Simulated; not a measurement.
Theory: DFT PBE, scalar-relativistic, plane waves, PAW. All cells share a 420 eV cutoff and Γ-centred k meshes spaced about 0.3 Å⁻¹ or finer (0.25 for metals, 2π included). No spin polarisation.

Relaxed structures of Si3B4, with energies over the first row. Coordination counts B atoms around Si (those within 1.25 times the shortest such distance or 1.15 times the sum of covalent radii, 1.27 where that leaves under three; a plus sign parts nearer from farther groups; a slash parts the counts of unlike sites).

```csv
#,form,sites,V (Å³/atom),coordination,ΔE (meV/atom)
1,P6_3/m,"Si 6h; B 6h, 2c",12.9,Si 5,0
2,C2/m,"Si 4i, 2d; B 4i, 4i",10.7,Si 3+1/4+4,113
```

A further structure, relaxed alike:

Space group R-3m:H (No. 166). a = 2.975 Å, b = 2.975 Å, c = 25.764 Å, α = 90.00°, β = 90.00°, γ = 120.00°
```json
{"atom": "Si", "site": "3a", "symmetry": "-3m", "x": "0.0000", "y": "0.0000", "z": "0.0000"}
{"atom": "Si", "site": "6c", "symmetry": "3m", "x": "0.6667", "y": "0.3333", "z": "0.7649"}
{"atom": "B", "site": "6c", "symmetry": "3m", "x": "0.3333", "y": "0.6667", "z": "0.8269"}
{"atom": "B", "site": "6c", "symmetry": "3m", "x": "0.3333", "y": "0.6667", "z": "0.9489"}
```

**Question.** Where does it fall in the ranking, and at what energy?

**Answer.** It is the highest, 199 meV/atom above row 1, with space group R-3m (No. 166) and 9.4 Å³/atom. Counting B atoms around Si, this cell has Si 6/3+3+3 and row 1 has Si 5. This cell holds B–B nets (shortest 1.75 Å); row 1 holds B–B units of three or more atoms (shortest 1.77 Å). Around Si on a site of symmetry -3m lie 6 B at 2.16 Å; around Si on a site of symmetry 3m lie 3 B at 2.10 Å, 3 B at 2.35 Å and 3 B at 2.58 Å; B on its first site has 3 B at 1.75 Å, 3 Si at 2.35 Å and 3 Si at 2.58 Å; around B on its second site lie 6 Si at 2.10–2.16 Å.

Even the lowest cell shown lies +0.31 eV/atom against the elements' standard structures at this level. With atoms moved at random, row 1 came back. Row 2 and the further cell had no clear such test and can be saddle points. Some candidate types were left out of the draw beforehand, so a known form may be missing.

Wall time of the runs, where recorded: PBE cell relaxation (3 runs, 7 to 14 atoms), 75 to 99 s each on one thread; PBE phonon run, 6.9 min on 3 threads. They ran on Intel Xeon Platinum 8488C (Sapphire Rapids). Launch command of the longest: `dft run input.yaml --threads 3 --pin off --max-ram 7680MiB --backend cpu --events-out ev --progress --plain --runs-dir out`. Each time covers all that its run computed. The hosts were shared with other jobs. The program was a development build.
